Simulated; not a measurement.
Be4Sn4N7: reading a single point

```
CELL_PARAMETERS angstrom
5.40138 0.00607 -0.00609
0.00701 6.22008 -0.00575
-0.00572 -0.00468 5.07355
ATOMIC_POSITIONS crystal
N 0.06057 0.15000 0.36519
N 0.91272 0.89460 0.89036
N 0.43805 0.64183 0.86358
N 0.61386 0.35160 0.36679
Be 0.07788 0.61349 0.02940
Be 0.92698 0.39115 0.52725
Be 0.41813 0.13419 0.48552
Be 0.58561 0.87297 0.96611
N 0.95083 0.36687 0.84924
N 0.42825 0.12257 0.88079
N 0.58635 0.85879 0.35755
Sn 0.09302 0.13144 0.98793
Sn 0.90860 0.86699 0.47909
Sn 0.39913 0.61028 0.47773
Sn 0.54793 0.37559 0.01230
```

The numbers come from plane-wave PAW DFT: PBE, no spin polarisation, 420 eV, 4×3×4 Γ-centred k points, fermi-dirac occupations (width 0.0806 eV). Nothing was relaxed. The cell carries a charge of +1 e on a uniform background.

- Electronic structure: The gap on the k mesh is 1.65 eV; the mesh may miss the band edges, so the true gap of this level can be smaller.
- Band edges: Within 0.7 eV of the edges, the states project mainly on N p (85 %) below the gap and on N p (35 %), Sn p (27 %) and Sn s (22 %) above it.
- Forces: The largest is on N9: 9.93 eV/Å, components (-3.56, 9.10, -1.77). It makes 73° with the line to a nearest neighbour, Be6 at 1.65 Å.

Origin: a cell with a point defect, so it need not be a known compound. Caveats: an odd or shifted mesh can miss the band edges, so this level's true gap may be smaller; no spin-orbit coupling, which can shift this gap by tenths of an eV; atoms or cell far from equilibrium; charged cell with a uniform background.

The run behind this (15 atoms in its input) needed 17 s on one thread (processor not recorded). The program was a development build.
